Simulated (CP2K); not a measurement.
Runs of CP2K 2026.2 on GaF. The structure is tetragonal, space group P4/mmm (No. 123). The conventional cell has a = 2.888 Å, b = 2.888 Å, c = 3.916 Å, α = 90.00°, β = 90.00°, γ = 90.00°. Ga (site symmetry 4/mmm) is surrounded by 8 F at 2.83 Å and 4 Ga at 2.89 Å. F (site symmetry 4/mmm) has 8 Ga at 2.83 Å and 4 F at 2.89 Å as nearest neighbours. The cell was built by a generator and needn't be a form met in nature.

```tsv
level	gap on the mesh (eV)	pressure (GPa)
revPBE	0.31	-1.7
WC	0.33	-7.0
RPBE	0.31	(b)
LDA	0.40	-9.3
PBE	0.33	(a)
PBEsol	0.32	(c)
SCAN	0.49	-6.1
```

Alike in all rows: task single point; potentials or basis POTENTIAL_UZH Ga GTH-PBE-q13, F GTH-PBE-q7; TZVP-MOLOPT-PBE-GTH basis; no spin polarisation; cell as given; k mesh 9 × 9 × 7; smearing fermi-dirac 0.05 eV.

Problem. Fill in the values left out.

Solution. (a) -3.6; (b) -1.0; (c) -6.9.

Caveats: an odd mesh through Γ misses points on the zone boundary, where band edges often lie; the basis of atomic orbitals isn't converged, which shifts pressures, moduli and gaps; the potentials were made for another functional, which shifts forces and pressure (some runs).

A k mesh can miss the band edges, and the runs leave out spin-orbit coupling on Ga.

Wall-clock times with 2 atoms in the input: LDA single point, 58 s; WC single point, 60 s; PBEsol single point, 61 s; revPBE single point, 63 s; PBE single point, 64 s; RPBE single point, 66 s; SCAN single point, 2 min. They ran on one thread of Arm Neoverse V2. This isn't a like-for-like benchmark. The hosts were shared with other jobs, which can slow a run.
